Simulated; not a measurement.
## Al2Ru: from a guess to a relaxed structure

The calculation used DFT PBE, scalar-relativistic, plane waves, PAW. Cutoff 420 eV, Gaussian smearing, Γ-centred meshes. Cell and atoms relax first on a coarse mesh and then on a finer one. In between, the cell is made exact in the group found at 0.06 Å. In metals the finer mesh still leaves noise of several meV/atom or more. The steps can't lower the symmetry of their start. No spin polarisation in the relaxation; trial moments died out in a coarse test.

The cell of Al2Ru is invented: close-packed layers stacked ABC (P-3m1, No. 164) (elements of the layers in order: Al Ru Al). Lengths were set from tabulated atomic sizes, so they are only a guess.

```cif
data_structure
_symmetry_space_group_name_H-M 'P 1'
_symmetry_Int_Tables_number 1
_cell_length_a 2.9244
_cell_length_b 2.9244
_cell_length_c 6.3042
_cell_angle_alpha 90.000
_cell_angle_beta 90.000
_cell_angle_gamma 120.000
_cell_volume 46.69
loop_
_atom_site_label
_atom_site_type_symbol
_atom_site_fract_x
_atom_site_fract_y
_atom_site_fract_z
_atom_site_occupancy
Al1 Al 0.66667 0.33333 0.66312 1
Al2 Al 0.33333 0.66667 0.33688 1
Ru1 Ru 0.00000 0.00000 0.00000 1
```

Formation energies are uncorrected and refer to the elements' standard structures at the same level.

**Question.** Which structure results?

**Answer.** The symmetry stays P-3m1 (No. 164). The volume per atom shrinks by 2.9 %, from 15.6 to 15.1 Å³. The shortest distance goes from 2.66 Å (Al–Al) to 2.56 Å (Al–Ru). The energy falls by about 0.12 eV/atom (the start's value is from the coarse mesh). Conventional cell: a = 2.888 Å, c = 6.272 Å. Around Al lie 3 Ru at 2.56 Å and 9 Al at 2.89–2.92 Å; around Ru lie 6 Al at 2.56 Å and 6 Ru at 2.89 Å.

```cif
data_structure
_symmetry_space_group_name_H-M 'P-3m1'
_symmetry_Int_Tables_number 164
_cell_length_a 2.8884
_cell_length_b 2.8884
_cell_length_c 6.2719
_cell_angle_alpha 90.000
_cell_angle_beta 90.000
_cell_angle_gamma 120.000
_cell_volume 45.31
loop_
_atom_site_label
_atom_site_type_symbol
_atom_site_symmetry_multiplicity
_atom_site_Wyckoff_symbol
_atom_site_fract_x
_atom_site_fract_y
_atom_site_fract_z
_atom_site_occupancy
Al1 Al 2 d 0.66667 0.33333 0.69066 1
Ru1 Ru 1 a 0.00000 0.00000 0.00000 1
```

**Question.** Give its energy and gap.

**Answer.** The formation energy is −0.29 eV/atom and the gap on the 18×18×8 mesh of the 3-atom cell is 0 eV (a metal).

Whether it is stable depends on the other phases of the system, which aren't compared here.

The last run used Gaussian smearing of 0.10 eV. A structure relaxed within its symmetry needn't be a true minimum.

Wall-clock times with 3 atoms in the input, where recorded: PBE single point (2 runs), 1.5 to 5.4 s each; PBE cell relaxation (2 runs), 7.5 to 62 s each. They ran on one thread of AMD EPYC 7R43 (Zen 3). Launch command: `dft run input.yaml --threads 1 --pin off --max-ram 2560MiB --backend cpu --events-out ev --progress --plain --runs-dir out`. This isn't a like-for-like benchmark. The hosts were shared with other jobs. The program was a development build.
